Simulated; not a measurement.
Computed with DFT PBE, scalar-relativistic, plane waves, PAW. All cells share a 420 eV cutoff and Γ-centred k meshes spaced at most about 0.3 Å⁻¹ (about 0.25 or finer for metals, 2π included). No spin polarisation.

Each guess is relaxed in cell and atoms at zero pressure, on a coarse mesh first where it starts far from rest and then on a converged one. The steps can't lower the symmetry of the start, but it can rise. Energies are static (0 K, no zero-point motion).

Two unrelaxed guesses for Ga2Te2S:

A.

```
Ga Te S
1.0
     5.00168    0.00000    0.00000
     0.00000    5.00168    0.00000
     0.00000    0.00000    5.56551
Ga Te S
2 2 1
Direct
  0.50000 0.00000 0.12215
  0.00000 0.50000 0.12215
  0.00000 0.00000 0.18332
  0.00000 0.00000 0.70337
  0.50000 0.50000 0.07473
```

B.

```
Ga Te S
1.0
     4.79451    0.00000    0.00000
    -2.39726    4.15217    0.00000
     0.00000    0.00000    7.95831
Ga Te S
2 2 1
Direct
  0.66667 0.33333 0.37174
  0.33333 0.66667 0.62826
  0.33333 0.66667 0.25784
  0.66667 0.33333 0.74216
  0.00000 0.00000 0.00000
```

Question: Do they relax into the same structure? If not, which is lower?

Answer: No. A ends lower, by 239 meV/atom. A: P4mm at 27.8 Å³/atom → P4/mmm at 31.3 Å³/atom; B: P-3m1 at 31.7 Å³/atom → P-3m1 at 25.3 Å³/atom. Counting S or Te atoms around Ga (for each partner element, those within 1.25 times its shortest distance or 1.15 times the sum of covalent radii, where it is the nearest in units of that sum or under 1.3), the end of A has Ga 6 and the end of B has Ga 4. End of A. Conventional cell: a = 4.889 Å, c = 6.540 Å. Ga has 2 S at 2.44 Å and 4 Te at 2.97 Å; Te is surrounded by 4 Ga at 2.97 Å, 1 Te at 3.17 Å, 1 Te at 3.37 Å and 4 S at 3.85 Å; S is surrounded by 4 Ga at 2.44 Å and 8 Te at 3.85 Å. End of B. Conventional cell: a = 4.231 Å, c = 8.172 Å. Around Ga lie 3 Te at 2.79 Å, 3 Ga at 3.02 Å and 1 Te at 3.12 Å; Te has 3 Ga at 2.79 Å, 3 S at 3.07 Å and 1 Ga at 3.12 Å; S has 6 Te at 3.07 Å.

Ends held by symmetry can be saddle points. These runs have no spin–orbit coupling, which can matter for Te.
